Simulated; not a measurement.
All numbers below come from DFT PBE, scalar-relativistic, plane waves, PAW. All cells share a 420 eV cutoff and Γ-centred k meshes spaced at most about 0.3 Å⁻¹ (about 0.25 or finer for metals, 2π included). No spin polarisation.

Each guess is relaxed in cell and atoms at zero pressure, on a coarse mesh first where it starts far from rest and then on a converged one. The steps can't lower the symmetry of the start, but it can rise. Energies are static (0 K, no zero-point motion).

Two unrelaxed guesses for SiGe₄Pt:

A.

```
Si Ge Pt
1.0
     0.00000    3.71331    3.71331
     3.71331    0.00000    3.71331
     3.71331    3.71331    0.00000
Si Ge Pt
1 4 1
Direct
  0.00000 0.00000 0.00000
  0.12375 0.62542 0.62542
  0.62542 0.12375 0.62542
  0.62542 0.62542 0.12375
  0.62542 0.62542 0.62542
  0.25000 0.25000 0.25000
```

B.

```
Si Ge Pt
1.0
     0.00000    3.89692    3.89692
     3.89692    0.00000    3.89692
     3.89692    3.89692    0.00000
Si Ge Pt
1 4 1
Direct
  0.25000 0.25000 0.25000
  0.12500 0.62500 0.62500
  0.62500 0.62500 0.62500
  0.62500 0.12500 0.62500
  0.62500 0.62500 0.12500
  0.00000 0.00000 0.00000
```

**Question.** Do they relax into the same structure? If not, which is lower?

**Answer.** Yes. Both fall into one structure. A: F-43m at 17.1 Å³/atom → F-43m at 18.9 Å³/atom; B: F-43m at 19.7 Å³/atom → F-43m at 18.9 Å³/atom. Conventional cell: a = 7.686 Å. Si is surrounded by 12 Ge at 3.19 Å and 4 Pt at 3.33 Å; Ge has 6 Ge at 2.71–2.72 Å, 3 Si at 3.19 Å and 3 Pt at 3.19 Å; Pt has 12 Ge at 3.19 Å and 4 Si at 3.33 Å.

```cif
data_structure
_symmetry_space_group_name_H-M 'F-43m'
_symmetry_Int_Tables_number 216
_cell_length_a 7.6860
_cell_length_b 7.6860
_cell_length_c 7.6860
_cell_angle_alpha 90.000
_cell_angle_beta 90.000
_cell_angle_gamma 90.000
_cell_volume 454.05
loop_
_atom_site_label
_atom_site_type_symbol
_atom_site_symmetry_multiplicity
_atom_site_Wyckoff_symbol
_atom_site_fract_x
_atom_site_fract_y
_atom_site_fract_z
_atom_site_occupancy
Si1 Si 4 c 0.25000 0.25000 0.25000 1
Ge1 Ge 16 e 0.62465 0.12465 0.12465 1
Pt1 Pt 4 a 0.00000 0.00000 0.00000 1
```

Ends held by symmetry can be saddle points. This end isn't the lowest form computed: that has space group I422 (No. 97) and lies 0.46 eV/atom below it. Even the lowest of the cells shown lies +0.59 eV/atom against the elements. Spin–orbit coupling, which can matter for Pt, is left out. Some structure types and database cells were kept out of the candidates from the start, so a known form may be missing.
